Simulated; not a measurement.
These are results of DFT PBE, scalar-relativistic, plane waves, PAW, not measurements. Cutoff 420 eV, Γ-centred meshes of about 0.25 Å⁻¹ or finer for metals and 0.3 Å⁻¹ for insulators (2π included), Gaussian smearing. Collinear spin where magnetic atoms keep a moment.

Relaxed structures of Ti2GeS3, with energies over the first row. Coordination counts Ge or S atoms around Ti (for each partner element, those within 1.25 times its shortest distance or 1.15 times the sum of covalent radii, where it is the nearest in units of that sum or under 1.3; a plus sign parts groups by distance over the sum of covalent radii).

```csv
#,form,sites,V (Å³/atom),coordination,ΔE (meV/atom),moments
1,P6_3/mmc,"Ti 4e; Ge 2a; S 2d, 4f",17.0,Ti 6,0,no moments
2,P-3m1,"Ti 2d; Ge 1a; S 2d, 1b",18.0,Ti 6,74,no moments
```

A further structure, relaxed alike (no moments):

```cif
data_structure
_symmetry_space_group_name_H-M 'P-6m2'
_symmetry_Int_Tables_number 187
_cell_length_a 3.3232
_cell_length_b 3.3232
_cell_length_c 10.4002
_cell_angle_alpha 90.000
_cell_angle_beta 90.000
_cell_angle_gamma 120.000
_cell_volume 99.47
loop_
_atom_site_label
_atom_site_type_symbol
_atom_site_symmetry_multiplicity
_atom_site_Wyckoff_symbol
_atom_site_fract_x
_atom_site_fract_y
_atom_site_fract_z
_atom_site_occupancy
Ti1 Ti 2 g 0.00000 0.00000 0.34344 1
Ge1 Ge 1 a 0.00000 0.00000 0.00000 1
S1 S 2 i 0.66667 0.33333 0.19875 1
S2 S 1 f 0.66667 0.33333 0.50000 1
```

Question: Where does it fall in the ranking, and at what energy?

Answer: It is the lowest, 27 meV/atom below row 1, with space group P-6m2 (No. 187) and 16.6 Å³/atom. Counting Ge or S atoms around Ti, this cell has Ti 6+1 and row 1 has Ti 6. Ti is surrounded by 6 S at 2.44–2.52 Å, 7 Ti at 3.26–3.32 Å and 1 Ge at 3.57 Å; around Ge lie 6 S at 2.82 Å, 6 Ge at 3.32 Å and 2 Ti at 3.57 Å; S on a site of symmetry 3m is surrounded by 3 Ti at 2.44 Å and 3 Ge at 2.82 Å; around S on a site of symmetry -6m2 lie 6 Ti at 2.52 Å.

For metals, differences of a few meV/atom aren't resolved. Weakly bound directions are ill-defined at this level, which has no dispersion term (P6_3/mmc, P-3m1), and this can change margins and order among such cells. Trial moments fell under 0.15 μB along the way in P-6m2, P6_3/mmc and P-3m1; another start might hold them. With atoms moved at random, row 1 (by 63 meV/atom) fell into a lower structure. Row 2 and the further cell had no clear such test and can be saddle points. Some types were kept out of the candidates beforehand, so the set may lack a known form.

Timing: 6 of the runs behind this (PBE cell relaxation; inputs of 6 to 12 atoms) needed 33 s to 3.7 min of wall time each (median 82 s), on one thread of AMD EPYC 7R43 (Zen 3). Launch command: `dft run input.yaml --threads 1 --pin off --max-ram 2560MiB --backend cpu --events-out ev --progress --plain --runs-dir out`. The hosts were shared, and the program was a development build.
